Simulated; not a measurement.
Computed with DFT PBE, scalar-relativistic, plane waves, PAW. Settings: cutoff 420 eV, Γ-centred meshes spaced at most about 0.3 Å⁻¹, and about 0.25 Å⁻¹ or finer for metals (2π included), Gaussian smearing. No spin polarisation.

Temperature and zero-point effects are left out.

Question: Which of these relaxed structures of Sn₂GeTe₄ is the lowest in energy?
A.

```xyz
14
Lattice="0.0000 6.2777 6.2777 6.2777 0.0000 6.2777 6.2777 6.2777 0.0000" Properties=species:S:1:pos:R:3 pbc="T T T"
Sn    4.7083    1.5694    4.7083
Sn    4.7083    4.7083    1.5694
Sn    1.5694    4.7083    4.7083
Sn    1.5694    1.5694    1.5694
Ge    6.2777    6.2777    6.2777
Ge    9.4166    9.4166    9.4166
Te    4.7090    7.8465    7.8465
Te    7.8465    4.7090    7.8465
Te    7.8465    7.8465    4.7090
Te    4.7090    4.7090    4.7090
Te    7.8478   10.9853    7.8478
Te    7.8478    7.8478   10.9853
Te   10.9853   10.9853   10.9853
Te   10.9853    7.8478    7.8478
```

B.

```xyz
7
Lattice="-3.7836 3.7836 4.2616 3.7836 -3.7836 4.2616 3.7836 3.7836 -4.2616" Properties=species:S:1:pos:R:3 pbc="T T T"
Sn    3.7836    0.0000    0.0000
Sn    0.0000    3.7836    0.0000
Ge    0.0000    0.0000    0.0000
Te    1.5537    1.5537    1.5291
Te   -2.2298    2.2298    2.7325
Te    2.2298    2.2298    5.7907
Te    2.2298   -2.2298    2.7325
```

C.

```xyz
7
Lattice="2.1292 1.2293 14.0220 -2.1292 1.2293 14.0220 0.0000 -2.4586 14.0220" Properties=species:S:1:pos:R:3 pbc="T T T"
Sn    0.0000    0.0000   24.1239
Sn    0.0000    0.0000    0.0901
Ge    0.0000    0.0000   18.0050
Te    0.0000    0.0000   36.4575
Te    0.0000    0.0000    5.4295
Te    0.0000    0.0000   12.1670
Te    0.0000    0.0000   29.9249
```

D.

```xyz
7
Lattice="8.0256 -2.1082 0.0000 8.0256 2.1082 0.0000 -3.3754 0.0000 6.6519" Properties=species:S:1:pos:R:3 pbc="T T T"
Sn    3.1909    0.0000    1.8420
Sn    9.4848    0.0000    4.8099
Ge    0.0000    0.0000    0.0000
Te   12.3225    0.0000    3.6893
Te    0.3532    0.0000    2.9626
Te    5.9351    0.0000    0.2540
Te    6.7406    0.0000    6.3979
```

Answer: C. The next of these, D, lies 16 meV/atom higher. Forms: C R3m; D C2/m; A spinel type, Fd-3m; B I-42m. Counting Ge or Te atoms around Sn (for each partner element, those within 1.25 times its shortest distance or 1.15 times the sum of covalent radii, where it is the nearest in units of that sum or under 1.3; a plus sign parts groups by distance over the sum of covalent radii): C has Sn 6; D has Sn 6; A has Sn 6; B has Sn 4+4. All come from invented guesses. The lowest form computed isn't among them: it has space group R-3m (No. 166), 31.4 Å³/atom and lies 5 meV/atom below the best shown.

For metals, differences of a few meV/atom aren't resolved. Weakly bound directions are ill-defined at this level, which has no dispersion term (R3m, I-42m), and this can change margins and order among such cells. These runs have no spin–orbit coupling, which can matter for Te. Cells relaxed within their symmetry can be saddle points. Some candidate types were left out of the draw beforehand, so a known form may be missing.
